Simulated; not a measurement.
# Relaxation: Ba₂YRuO₆

Launch command:

```bash
dft run input.yaml --threads 2 --pin off --max-ram 4096MiB --backend cpu --events-out ev --progress --plain --runs-dir out
```

The input file (plane waves):

```yaml
crystal:
  lattice:
    - [0.0, 4.2151795, 4.2151795]
    - [4.2151795, 0.0, 4.2151795]
    - [4.2151795, 4.2151795, 0.0]
  atoms:
    - { symbol: Ru, position: [0.0, 0.0, 0.0], spin: 3.0 }
    - { symbol: "Y", position: [0.5, 0.5, 0.5] }
    - { symbol: Ba, position: [0.25, 0.25, 0.25] }
    - { symbol: Ba, position: [0.75, 0.75, 0.75] }
    - { symbol: O, position: [0.76452017, 0.23547983, 0.23547983] }
    - { symbol: O, position: [0.23547983, 0.76452017, 0.76452017] }
    - { symbol: O, position: [0.23547983, 0.76452017, 0.23547983] }
    - { symbol: O, position: [0.76452017, 0.23547983, 0.76452017] }
    - { symbol: O, position: [0.23547983, 0.23547983, 0.76452017] }
    - { symbol: O, position: [0.76452017, 0.76452017, 0.23547983] }
kpoints:
  mp_grid: { grid: [5, 5, 5], shift: [0, 0, 0] }
magnetization:
  spin_polarized: true
scf:
  occupations: { method: gaussian, width: 0.0452 }
  lower_state_search: "off"
hamiltonian:
  pseudopotentials: { kind: paw }
  xc: pbe
  hubbard:
    projectors: all-electron-ortho-atomic
    sites: [{ species: Ru, l: d, u_eff: 2.94 }]
basis:
  ecutwfc: 420
  fft_grid_basis: typed
relax:
  max_steps: 40
  f_tol: 0.03
output:
  forces: true
  stress: true
  eigenvalues: true
  bader: true
  populations: true
  elf: true
  write_potential: true
  volumetric_format: npy
  dos:
    e_range: [-12, 8]
    de: 0.05
    projected: { site_lists: { Ba: [Ba], O: [O], Ru: [Ru], "Y": ["Y"] } }
  write_density: true
checkpoint:
  read: saved_state
```

Origin of the cell: a known structure type with other elements, at an estimated volume, so it need not be a known compound.

The saved state is a converged single point of the same cell, with its larger moments on Ru1 up.

Steps:

| step | ΔF (meV/atom) | max force component (eV/Å) | SCF iterations | step was |
| --- | --- | --- | --- | --- |
| 1 | 0.0 | 0.211 | 8 | accepted |
| 2 | -0.4 | 0.006 | 5 | accepted |
| 3 | -0.4 | 0.006 | 4 | accepted |

Step 1, with forces in eV/Å:

```xyz
10
Lattice="0.000 4.215 4.215 4.215 0.000 4.215 4.215 4.215 0.000" Properties=species:S:1:pos:R:3:forces:R:3 pbc="T T T" step=1
Ru    0.000    0.000    0.000    0.000    0.000    0.000
Y     4.215    4.215    4.215    0.000    0.000    0.000
Ba    2.108    2.108    2.108    0.000    0.000    0.000
Ba    6.323    6.323    6.323    0.000    0.000    0.000
O     1.985    4.215    4.215   -0.211    0.000    0.000
O     6.445    4.215    4.215    0.211    0.000    0.000
O     4.215    1.985    4.215    0.000   -0.211    0.000
O     4.215    6.445    4.215    0.000    0.211    0.000
O     4.215    4.215    1.985    0.000    0.000   -0.211
O     4.215    4.215    6.445    0.000    0.000    0.211
```

Step 3, with forces in eV/Å:

```xyz
10
Lattice="0.000 4.215 4.215 4.215 0.000 4.215 4.215 4.215 0.000" Properties=species:S:1:pos:R:3:forces:R:3 pbc="T T T" step=3
Ru    0.000    0.000    0.000    0.000    0.000    0.000
Y     4.215    4.215    4.215    0.000    0.000    0.000
Ba    2.108    2.108    2.108    0.000    0.000    0.000
Ba    6.323    6.323    6.323    0.000    0.000    0.000
O     1.978    4.215    4.215    0.006    0.000    0.000
O     6.452    4.215    4.215   -0.006    0.000    0.000
O     4.215    1.978    4.215    0.000    0.006    0.000
O     4.215    6.452    4.215    0.000   -0.006    0.000
O     4.215    4.215    1.978    0.000    0.000    0.006
O     4.215    4.215    6.452    0.000    0.000   -0.006
```

- Free energy lowered by: 0.4 meV/atom
- Final pressure: -1.13 GPa
- Relaxation steps listed: 3
- Gap on the mesh: 0.95 eV
- Site moments at the end (small spheres, which read low): Ru1 +1.6 μB
- Total moment: 3.00 μB

Caveats: the SCF threshold is looser than advised for a stress; the magnetic state was chosen at the start cell and may not be the lowest after relaxing; the relaxation held the start's symmetry, so the end may be a saddle point.

It ran for 43 s on 2 threads of Intel(R) Xeon(R) Platinum 8488C (Sapphire Rapids) (shared host), peak memory 0.67 GiB, from a saved density.
